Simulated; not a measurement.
## Co₂Si: which spin order is lowest?

Level of theory: DFT PBE, scalar-relativistic, plane waves, PAW. Cutoff 420 eV, Γ-centred meshes of about 0.25 Å⁻¹ or finer for metals and 0.3 Å⁻¹ for insulators (2π included), Gaussian smearing. Collinear spin where magnetic atoms keep a moment.

The cell below was relaxed from parallel moments. Cell and atoms were then relaxed again from each of the other starts listed; signs follow the order of the atoms, and wave vectors are in units of this cell's reciprocal vectors.

```xyz
12
Lattice="4.8809 0.0000 0.0000 0.0000 3.7131 0.0000 0.0000 0.0000 7.0386" Properties=species:S:1:pos:R:3 pbc="T T T"
Co    4.0355    2.7848    3.0635
Co    3.2858    0.9283    6.5828
Co    2.2638    2.7848    5.0499
Co    0.1767    0.9283    1.5306
Co    1.5951    2.7848    0.4559
Co    0.8454    0.9283    3.9752
Co    4.7043    2.7848    5.5080
Co    2.6171    0.9283    1.9887
Si    3.4275    0.9283    4.2608
Si    3.8939    2.7848    0.7415
Si    0.9871    0.9283    6.2971
Si    1.4534    2.7848    2.7778
```

A. opposed moments in the cell: ↑ ↑ ↓ ↓ ↑ ↑ ↓ ↓ · · · ·
B. parallel moments
C. no spin polarisation

Question: Rank the orders by energy.

Answer: A and B end in one state (ferromagnetic moments up to 0.4 μB), which is lowest, 3 meV/atom under the next.

```json
{"start": "B", "ends with": "ferromagnetic", "ΔE (meV/atom)": "0", "largest site moment (μB)": "0.42", "net moment (μB/atom)": "0.20", "V (Å³/atom)": "10.63", "gap on mesh (eV)": "0.00", "group": "Pnma"}
{"start": "A", "ends with": "ferromagnetic", "ΔE (meV/atom)": "0", "largest site moment (μB)": "0.42", "net moment (μB/atom)": "0.20", "V (Å³/atom)": "10.63", "gap on mesh (eV)": "0.00", "group": "Pnma"}
{"start": "C", "ends with": "no moments", "ΔE (meV/atom)": "3", "largest site moment (μB)": "0.00", "net moment (μB/atom)": "0.00", "V (Å³/atom)": "10.61", "gap on mesh (eV)": "0.00", "group": "Pnma"}
```

Only these collinear orders were computed (2 further starts didn't finish or ended in doubt).

For metals, differences of a few meV/atom aren't resolved.

Time and hardware: 3 of the runs behind this (PBE cell relaxation; inputs of 12 atoms) needed 3.9 to 9.7 min of wall time each, on 1 to 4 threads of Arm Neoverse V2. Launch command of the longest: `dft run input.yaml --threads 1 --pin off --max-ram 2560MiB --backend cpu --events-out ev --progress --plain --runs-dir out`. The hosts were shared, so the times are rough. The program was a development build.
